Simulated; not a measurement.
## Computed properties of AlGa3P4 (ordering on zincblende)

All numbers come from an electronic-structure code. The calculation is non-magnetic, and the structure need not be a phase that has been made.

The cell is AlGa3P4 as one 8-atom ordering (P-43m) on the zincblende lattice; cell and atoms were relaxed with r2SCAN. Space group P-43m (No. 215), cubic; conventional cell a = 5.459 Å, 20.33 Å³ an atom. Around Al lie 4 P at 2.36 Å; around P lie 1 Al at 2.36 Å and 3 Ga at 2.36 Å; around Ga lie 4 P at 2.36 Å.

```
Al P Ga
1.0
     5.45885    0.00000    0.00000
     0.00000    5.45885    0.00000
     0.00000    0.00000    5.45885
Al P Ga
1 4 3
Cartesian
  0.0000 0.0000 0.0000
  1.3647 1.3647 1.3647
  4.0942 4.0942 1.3647
  4.0942 1.3647 4.0942
  1.3647 4.0942 4.0942
  2.7294 2.7294 0.0000
  2.7294 0.0000 2.7294
  0.0000 2.7294 2.7294
```

Band edges at fixed r2SCAN geometry:
```
  level  k mesh  gap (eV)      kind           edges  least direct gap (eV)        rough cost
    PBE   6×6×6      1.62  indirect  Γ → Γ–X (0.20)                   1.67    9 core-seconds
PBE+SOC   6×6×6      1.59  indirect  Γ → Γ–X (0.23)                   1.64   29 core-seconds
 r2SCAN   6×6×6      1.88  indirect  Γ → Γ–X (0.23)                   1.94   10 core-seconds
  HSE06   4×4×4      2.29  indirect  Γ → Γ–X (0.23)                   2.31  2.6 core-minutes
   PBE0   4×4×4      2.95  indirect  Γ → Γ–X (0.23)                   2.97  2.6 core-minutes
```
PBE: smearing of 0.02 eV; the others have fixed occupations.
Wave cutoffs: 420 eV, 500 eV (r2SCAN).
Points off the special ones are mesh points or PBE's searched band edges, reused at the other levels.
Costs come from shared machines and give only the order; PBE's includes the band path. The runs had 4 threads of AMD EPYC 9R45 96-Core Processor (Zen 5), on a shared host.

The HSE06 gap is indirect, 2.29 eV (Γ to Γ–X (0.23 of the way from Γ)), below the direct gap of 2.31 eV at Γ. Spin-orbit coupling changes the PBE gap by -0.027 eV, to 1.59 eV; at Γ the threefold valence level splits into a fourfold and a twofold level 0.079 eV apart, the fourfold one on top.

r2SCAN covers 40 % of the step from PBE to HSE06, while HSE06 needs about 16 times r2SCAN's rough cost (on a coarser mesh). Spin-orbit coupling moves the least or the direct gap by up to 0.03 eV, so it can be left out where a tenth of an eV counts. Direct and least gap lie within 0.04 eV at some levels, so the kind of gap isn't settled.

r2SCAN (ground state on 4×4×4): The clamped-ion dielectric constant comes out as 8.84 in all directions. Born charges, averaged over directions: Al +2.16, P -2.18, Ga +2.19 e.

Only the levels marked +SOC include spin-orbit coupling.
